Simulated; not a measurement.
AlCl:

```
Al Cl
1.0
     0.00000    2.84863    2.84863
     2.84863    0.00000    2.84863
     2.84863    2.84863    0.00000
Al Cl
1 1
Direct
  0.50000 0.50000 0.50000
  0.00000 0.00000 0.00000
```

The cell was built by a generator and needn't be a form met in nature.

| Quantity | Value |
| --- | --- |
| Program | unnamed code |
| Task | relaxation of cell and atoms |
| Functional | PBE |
| Potentials or basis | built-in PAW |
| Cutoff | 420 eV (not typed: the program's choice for these potentials) |
| k mesh | 8 × 8 × 8 |
| Occupations | fermi-dirac, width 0.05 eV |
| Spin | no spin polarisation |

At the start: volume 23.12 Å³/atom.

Problem. Where does the relaxation end?

Solution. It ends after 5 steps and the volume is 28.23 Å³/atom (+22.1 %); space group Fm-3m (No. 225, to 0.05 Å).

The path:
```csv
step,energy change (eV),largest force (eV/Å),volume (Å³)
1,0.0000,0.0000,46.23
2,-0.1448,0.0000,53.33
3,-0.1570,0.0000,55.94
4,-0.1573,0.0000,56.47
5,-0.1584,0.0000,56.47
```

Final structure:
```cif
data_structure
_symmetry_space_group_name_H-M 'P 1'
_symmetry_Int_Tables_number 1
_cell_length_a 4.3063
_cell_length_b 4.3063
_cell_length_c 4.3063
_cell_angle_alpha 60.000
_cell_angle_beta 60.000
_cell_angle_gamma 60.000
_cell_volume 56.47
loop_
_atom_site_label
_atom_site_type_symbol
_atom_site_fract_x
_atom_site_fract_y
_atom_site_fract_z
_atom_site_occupancy
Al1 Al 0.50000 0.50000 0.50000 1
Cl1 Cl 0.00000 0.00000 0.00000 1
```

Caveat: the volume moved by over 15 %; the plane-wave basis is chosen anew once the cell has moved, so the energies of steps on either side of that aren't comparable.

Run time: the PBE cell relaxation behind this (2 atoms in its input) needed 3.2 s of wall time on 2 threads of Arm Neoverse V1, with a peak memory of 0.3 GiB. The command was `dft run input.yaml --threads 2 --pin off --max-ram 5632MiB --backend cpu --events-out ev --progress --plain --runs-dir out`. The host was shared, so the time is rough. The program was a development build.
